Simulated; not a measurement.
Level of theory: DFT PBE, scalar-relativistic, plane waves, PAW. Cutoff 420 eV, Γ-centred meshes of about 0.25 Å⁻¹ or finer for metals and 0.3 Å⁻¹ for insulators (2π included), Gaussian smearing. These runs have no spin polarisation.

A search over trial structures of ScTi2O2 gave this relaxed cell.

```cif
data_structure
_symmetry_space_group_name_H-M 'P 1'
_symmetry_Int_Tables_number 1
_cell_length_a 7.6155
_cell_length_b 7.6155
_cell_length_c 7.6155
_cell_angle_alpha 23.088
_cell_angle_beta 23.088
_cell_angle_gamma 23.088
_cell_volume 59.62
loop_
_atom_site_label
_atom_site_type_symbol
_atom_site_fract_x
_atom_site_fract_y
_atom_site_fract_z
_atom_site_occupancy
Sc1 Sc 0.00000 0.00000 0.00000 1
Ti1 Ti 0.78251 0.78251 0.78251 1
Ti2 Ti 0.21749 0.21749 0.21749 1
O1 O 0.39171 0.39171 0.39171 1
O2 O 0.60829 0.60829 0.60829 1
```

Q: Is this structure dynamically stable?

A: As far as tested, yes. The phonons at Γ show no imaginary mode. (Phonon run: 12×12×12 k mesh, Gaussian smearing of 0.10 eV.) After random moves of the atoms it relaxes back. Other q points weren't tested. The optical modes at Γ run from 126 to 480 cm⁻¹. Sc has 6 O at 2.19 Å, 6 Sc at 3.05 Å and 6 Ti at 3.12 Å; around Ti lie 3 O at 2.17 Å, 3 Ti at 2.86 Å, 6 Ti at 3.05 Å and 3 Sc at 3.12 Å; O is surrounded by 3 Ti at 2.17 Å and 3 Sc at 2.19 Å.

An odd number of electrons in the primitive cell allows no gap without spin; a larger cell or a magnetic state could open one. Phonons of metals hang on the k mesh and the smearing.

Wall times, where recorded: PBE cell relaxation (5 atoms), 37 s on one thread; PBE phonon run, 4.7 min on 3 threads. They ran on AMD EPYC 9R45 (Zen 5). Launch command of the longer: `dft run input.yaml --threads 3 --pin off --max-ram 7680MiB --backend cpu --events-out ev --progress --plain --runs-dir out`. Each time covers all that its run computed. The hosts were shared with other jobs. The program was a development build.
